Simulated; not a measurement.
Computed with an electronic-structure code, DFT PBE, scalar-relativistic, plane waves, PAW, and for the lanthanide a 4f-in-core norm-conserving potential. All cells share a 690 eV cutoff and Γ-centred k meshes spaced about 0.3 Å⁻¹ or finer (0.25 for metals, 2π included). No spin polarisation.

Relaxed forms of TmInO₂:

Cell 1. Space group R-3m (No. 166), trigonal, a = 3.376 Å, c = 20.294 Å. Tm has 6 O at 2.24 Å; around In lie 2 O at 2.29 Å; O is surrounded by 3 Tm at 2.24 Å and 1 In at 2.29 Å.

Cell 2. Space group P6_3/mmc (No. 194), hexagonal, a = 3.394 Å, c = 12.971 Å. Around Tm lie 6 O at 2.25 Å; In is surrounded by 6 O at 2.90 Å; around O lie 3 Tm at 2.25 Å and 3 In at 2.90 Å.

Cell 3. Space group I4mm (No. 107), tetragonal, a = 4.057 Å, c = 10.252 Å. Tm has 4 O at 2.15 Å, 1 In at 3.20 Å and 4 In at 3.46 Å; In is surrounded by 4 O at 2.36 Å, 1 Tm at 3.20 Å and 4 Tm at 3.46 Å; O is surrounded by 2 Tm at 2.15 Å and 2 In at 2.36 Å.

Cell 4. Space group R-3m (No. 166), trigonal, a = 3.398 Å, c = 19.516 Å. Tm has 6 O at 2.25 Å; around In lie 6 O at 2.91 Å; O has 3 Tm at 2.25 Å and 3 In at 2.91 Å.

Their energies and Kohn–Sham gaps, in order of energy:

```
row  ΔE (meV/atom)  gap on mesh (eV)
  a              0              none
  b             91              1.01
  c             98              0.73
  d            173              2.25
```

Problem. Which row belongs to which cell?

Solution. Row a is cell 1, row b is cell 2, row c is cell 4, row d is cell 3. Counting O atoms around In and Tm (those within 1.25 times the shortest such distance or 1.15 times the sum of covalent radii; the shortest distance is added where it is long for a bond): cell 1 (delafossite type, R-3m, 16.7 Å³/atom) has Tm 6, In 2; cell 2 (P6_3/mmc, 16.2 Å³/atom) has Tm 6, In 6 from 2.9 Å; cell 3 (I4mm, 21.1 Å³/atom) has Tm 4, In 4; cell 4 (layered alpha-NaFeO2 type, R-3m, 16.3 Å³/atom) has Tm 6, In 6 from 2.9 Å.

Gaps are read on each cell's k mesh and can be smaller between its points; Kohn–Sham gaps at this level usually fall short of measured ones, and a small gap can close altogether. With atoms moved at random, cell 4 (by 98 meV/atom) fell into a lower structure and cell 1 came back. Cell 2 and cell 3 had no clear such test and can be saddle points.

The lanthanide is trivalent by construction, without f bands, f moments or other valences.

Wall-clock times, where recorded: PBE cell relaxation (4 runs, 4 to 8 atoms), 2 to 6 min each on one thread; PBE phonon run, 14 min on 3 threads. They ran on Arm Neoverse V1. Launch command of the longest: `dft run input.yaml --threads 3 --pin off --max-ram 8448MiB --backend cpu --events-out ev --progress --plain --runs-dir out`. Each time covers all that its run computed. The hosts were shared, so the times are rough. The program was a development build.
